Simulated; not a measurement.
Molecular dynamics on a 2×2×1 supercell (16 atoms) of InGaP2 (ordering on zincblende), relaxed with r2SCAN. Forces come from PBEsol: constant energy and volume (NVE), velocities drawn at 600 K, steps of 2 fs. Classical nuclei, no spin polarisation; a few dozen steps show the first response, not equilibrium. The structure comes from a prototype and may be hypothetical.

```yaml
crystal:
  lattice:
    - [8.0086604325, 0.0, 0.0]
    - [0.0, 8.0086604325, 0.0]
    - [0.0, 0.0, 5.7125965219]
  atoms:
    - { symbol: Ga, position: [0.0, 0.0, 0.0] }
    - { symbol: P, position: [0.0, 0.25, 0.228648019] }
    - { symbol: In, position: [0.25, 0.25, 0.5] }
    - { symbol: P, position: [0.25, 0.0, 0.771351981] }
    - { symbol: Ga, position: [0.0, 0.5, 0.0] }
    - { symbol: P, position: [0.0, 0.75, 0.228648019] }
    - { symbol: In, position: [0.25, 0.75, 0.5] }
    - { symbol: P, position: [0.25, 0.5, 0.771351981] }
    - { symbol: Ga, position: [0.5, 0.0, 0.0] }
    - { symbol: P, position: [0.5, 0.25, 0.228648019] }
    - { symbol: In, position: [0.75, 0.25, 0.5] }
    - { symbol: P, position: [0.75, 0.0, 0.771351981] }
    - { symbol: Ga, position: [0.5, 0.5, 0.0] }
    - { symbol: P, position: [0.5, 0.75, 0.228648019] }
    - { symbol: In, position: [0.75, 0.75, 0.5] }
    - { symbol: P, position: [0.75, 0.5, 0.771351981] }
kpoints:
  mp_grid: { grid: [2, 2, 2] }
hamiltonian:
  xc: pbesol
scf:
  occupations: { method: fermi_dirac, width: 0.052 }
md:
  ensemble: nve
  temperature: 600
  timestep: 2.0
  n_steps: 20
  initial_velocities: maxwell_boltzmann
  seed: 3852
```

Command: `dft run input.yaml --threads 4 --pin off --max-ram 3686MiB --backend cpu --events-out ev --progress --plain --runs-dir out`. It took 63 s on 4 threads of Arm Neoverse V1 (shared host), load about 0.6 per core; peak host memory 1.2 GiB.

Question: How do temperature and energy develop?

Answer: The temperature starts at 600 K, is lowest at step 14 (225 K, 28 fs) and ends at 328 K. The atoms start on their lattice sites with kinetic energy alone, so much of it first passes into potential energy. The conserved energy stays within 0.14 meV an atom. By the last step the atoms have moved 0.12 Å in the root mean square, the drift of the whole cell taken out, 0.22 Å at most.

| step | t (fs) | T (K) | free energy F from step 0 (meV/atom) | kinetic energy (meV/atom) | largest force (eV/Å) |
| --- | --- | --- | --- | --- | --- |
| 0 | 0 | 600 | 0.0 | 72.7 | 0.01 |
| 1 | 2 | 595 | 0.6 | 72.1 | 0.20 |
| 2 | 4 | 581 | 2.3 | 70.4 | 0.40 |
| 3 | 6 | 558 | 5.1 | 67.6 | 0.61 |
| 4 | 8 | 527 | 8.9 | 63.9 | 0.82 |
| 5 | 10 | 490 | 13.4 | 59.4 | 1.02 |
| 6 | 12 | 449 | 18.3 | 54.4 | 1.21 |
| 7 | 14 | 406 | 23.5 | 49.2 | 1.38 |
| 8 | 16 | 364 | 28.7 | 44.1 | 1.53 |
| 9 | 18 | 324 | 33.5 | 39.3 | 1.65 |
| 10 | 20 | 289 | 37.8 | 35.1 | 1.74 |
| 11 | 22 | 261 | 41.2 | 31.6 | 1.80 |
| 12 | 24 | 241 | 43.7 | 29.1 | 1.82 |
| 13 | 26 | 229 | 45.1 | 27.7 | 1.79 |
| 14 | 28 | 225 | 45.6 | 27.3 | 1.74 |
| 15 | 30 | 230 | 45.0 | 27.9 | 1.65 |
| 16 | 32 | 242 | 43.5 | 29.3 | 1.53 |
| 17 | 34 | 259 | 41.4 | 31.4 | 1.39 |
| 18 | 36 | 281 | 38.8 | 34.0 | 1.23 |
| 19 | 38 | 304 | 35.9 | 36.9 | 1.11 |
| 20 | 40 | 328 | 33.0 | 39.8 | 1.00 |

Positions (Å) and forces (eV/Å) at step 20:
```
Ga  -0.096  -0.063   0.031    -0.074   0.658   0.108
P   -0.011   2.016   1.315    -0.286   0.084  -0.398
In   2.021   1.957   2.762     0.309   0.415  -0.292
P    1.941   0.161   4.493    -0.322  -0.843  -0.439
Ga  -0.057   4.127   0.027     0.680  -0.429   0.258
P    0.033   6.078   1.439     0.254  -0.401  -0.170
In   2.130   6.069   3.023    -0.153   0.060  -0.608
P    2.040   3.936   4.374    -0.484   0.364   0.132
Ga   3.948  -0.037  -0.098     0.094   0.404   0.748
P    4.098   1.961   1.230    -0.606   0.268   0.026
In   5.981   1.933   2.859     0.414   0.728  -0.233
P    5.897   0.018   4.380     0.708  -0.548   0.223
Ga   4.053   3.991  -0.124    -0.294   0.044   0.828
P    4.013   6.045   1.212    -0.107  -0.618   0.609
In   5.977   5.989   2.891    -0.190   0.560  -0.802
P    6.034   4.046   4.368     0.056  -0.746   0.010
```
